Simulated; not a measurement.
Method: DFT PBE, scalar-relativistic, plane waves, PAW. All cells share a 420 eV cutoff and Γ-centred k meshes spaced about 0.3 Å⁻¹ or finer (0.25 for metals, 2π included). No spin polarisation.

Temperature and zero-point effects are left out.

Compare these two cells of SnGe3Te4, each relaxed at this level.

A.

```
Sn Ge Te
1.0
     4.43823    0.00000    0.00000
     0.00000    4.31303    0.00000
    -0.15420    0.00000   12.46622
Sn Ge Te
1 3 4
Cartesian
  1.1123 0.0000 11.0026
  3.4160 2.1565 7.8940
  3.1702 2.1565 1.7625
  0.7008 0.0000 4.7668
  0.9091 0.0000 7.6055
  3.3404 2.1565 10.7079
  3.2263 2.1565 4.5609
  1.2611 0.0000 1.5646
```

B.

```
Sn Ge Te
1.0
     4.30242    2.48400    3.73691
    -4.30242    2.48400    3.73691
     0.00000   -4.96800    3.73691
Sn Ge Te
1 3 4
Direct
  0.01017 0.01017 0.01017
  0.99223 0.49142 0.49142
  0.49142 0.49142 0.99223
  0.49142 0.99223 0.49142
  0.03154 0.52240 0.03154
  0.03154 0.03154 0.52240
  0.52240 0.03154 0.03154
  0.52928 0.52928 0.52928
```

**Question.** Which would you expect to be lower, and how large is the difference?

**Answer.** They are level within the accuracy (2 meV/atom apart, with B the lower in these runs). A has Sn and Ge ordered on rock salt sites, space group Pm (No. 6), 29.8 Å³/atom and a gap of 0.44 eV on its mesh; B has Sn and Ge ordered on rock salt sites, space group R3m (No. 160), 30.0 Å³/atom and a gap of 0.14 eV. Counting Te atoms around Ge and Sn (those within 1.25 times the shortest such distance or 1.15 times the sum of covalent radii; a plus sign parts nearer from farther groups; a slash parts the counts of unlike sites), A has Sn 5+1, Ge 3+2/3+3 and B has Sn 6, Ge 3+3. In A, Sn is surrounded by 5 Te at 3.03–3.11 Å and 1 Te at 3.40 Å; around Ge on its first site lie 3 Te at 2.81–2.91 Å and 3 Te at 3.32–3.34 Å; Te on its first site has 3 Ge at 2.85–2.91 Å, 2 Ge at 3.32 Å and 1 Sn at 3.40 Å; 5 more sites not described. In B, Sn has 6 Te at 3.03–3.20 Å; around Ge lie 3 Te at 2.86–2.88 Å and 3 Te at 3.38–3.39 Å; around Te on a site of symmetry m lie 2 Ge at 2.86 Å, 2 Sn at 3.03–3.20 Å and 2 Ge at 3.39 Å; 1 more site not described. Both come from trial cells of a structure search.

These runs have no spin–orbit coupling, which can matter for Te. Kohn–Sham gaps at this level usually fall short of measured ones. The missing spin–orbit coupling can work the other way here. Small gaps are read on the mesh alone, and bands can cross between its points. Cells relaxed within their symmetry can be saddle points.

Timing: of two of the runs behind this (PBE cell relaxation; inputs of 8 atoms), the shorter needed 1.9 min of wall time and the longer 2.9 min, on 1 to 4 threads of Intel Xeon at 2.5 GHz (Skylake/Cascade Lake). Launch command of the longer: `dft run input.yaml --threads 1 --pin off --max-ram 2560MiB --backend cpu --events-out ev --progress --plain --runs-dir out`. The hosts were shared, and the program was a development build.
